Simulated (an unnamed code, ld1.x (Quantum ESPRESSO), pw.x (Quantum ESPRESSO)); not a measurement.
## Equation-of-state test of one TM potential (Ru)

Ru (Z = 44), norm-conserving Troullier–Martins (Kleinman–Bylander form), made with ld1.x (Quantum ESPRESSO) 7.5 (PBEsol, scalar-relativistic). Core [Kr], reference 4d7 5s1 5p0. Waves: 5s (bound): rc 2.15 bohr; 5p (bound, empty): rc 4.20 bohr; 4d (bound): rc 1.65 bohr. Local part: the d channel. Core correction: none.

Crystal test: diamond Ru in pw.x 7.5, no spin, 9³ k-points, Fermi–Dirac smearing 0.01 Ry, cutoffs 85/340 Ry. The lattice is a test structure that the element need not adopt, and mesh and smearing are coarse.

pw.x input:

```
&control
  calculation='scf', prefix='x', pseudo_dir='./', outdir='./tmp', tstress=.true., disk_io='low'
/
&system
  ibrav=0, nat=2, ntyp=1, ecutwfc=85, ecutrho=340, nbnd=16,
  occupations='smearing', smearing='fd', degauss=0.01
/
&electrons
  conv_thr=1e-09, mixing_beta=0.4, electron_maxstep=70
/
ATOMIC_SPECIES
Ru 1.0 Ru.UPF
CELL_PARAMETERS angstrom
  0.00000000 2.69679547 2.69679547
  2.69679547 0.00000000 2.69679547
  2.69679547 2.69679547 0.00000000
ATOMIC_POSITIONS crystal
Ru 0.0000 0.0000 0.0000
Ru 0.2500 0.2500 0.2500
K_POINTS automatic
9 9 9 0 0 0
```

```bash
pw.x < Ru.scf.in > Ru.scf.out
```

How does the run end?

It converges; the pressure is 69.10 GPa against -0.04 GPa from all-electron LAPW. The largest radius (4.20 bohr) exceeds half the bond length (2.21 bohr), so the spheres overlap, which is one possible source of error among others. This is a poor potential for the solid. Note: ghost states, extra bound levels that the all-electron valence spectrum of the same l lacks: s at -88.6 eV, p at -26.4 eV. A true bound ghost makes a file unfit for plane-wave use. Atomic configuration tests: 2 of 7 tests not solved or not reliable. The log shows:

```
     kinetic-energy cutoff     =      85.0000  Ry
     charge density cutoff     =     340.0000  Ry
     scf convergence threshold =      1.0E-09
     Exchange-correlation= PBESOL
     number of k points=    35  Fermi-Dirac smearing, width (Ry)=  0.0100
     iteration #  1     ecut=    85.00 Ry     beta= 0.40
     total energy              =     -89.45355924 Ry
     estimated scf accuracy    <      30.95102795 Ry
     iteration #  2     ecut=    85.00 Ry     beta= 0.40
     total energy              =     -90.92582393 Ry
     estimated scf accuracy    <       2.24031828 Ry
     iteration #  3     ecut=    85.00 Ry     beta= 0.40
     total energy              =     -90.76679103 Ry
     estimated scf accuracy    <       0.63226015 Ry
     iteration #  4     ecut=    85.00 Ry     beta= 0.40
     total energy              =     -90.05886105 Ry
     estimated scf accuracy    <       2.48314988 Ry
     [... 15 iterations left out ...]
     iteration # 20     ecut=    85.00 Ry     beta= 0.40
     total energy              =     -90.98201008 Ry
     estimated scf accuracy    <       0.00000001 Ry
     iteration # 21     ecut=    85.00 Ry     beta= 0.40
     total energy              =     -90.98201008 Ry
     estimated scf accuracy    <       0.00000001 Ry
     iteration # 22     ecut=    85.00 Ry     beta= 0.40
     total energy              =     -90.98201008 Ry
     estimated scf accuracy    <          2.1E-09 Ry
     iteration # 23     ecut=    85.00 Ry     beta= 0.40
     the Fermi energy is    10.1057 ev
!    total energy              =     -90.98201008 Ry
     estimated scf accuracy    <          4.3E-10 Ry
     smearing contrib. (-TS)   =      -0.01434188 Ry
     The total energy is F=E-TS. E is the sum of the following terms:
     one-electron contribution =     -30.74887775 Ry
     hartree contribution      =      24.42996121 Ry
     xc contribution           =     -16.99937633 Ry
     ewald contribution        =     -67.64937533 Ry
     convergence has been achieved in  23 iterations
          total   stress  (Ry/bohr**3)                   (kbar)     P=      690.97
```

One of the runs behind this took 3.2 s of wall time on one thread of Arm Neoverse V1. The machine was shared with other jobs.
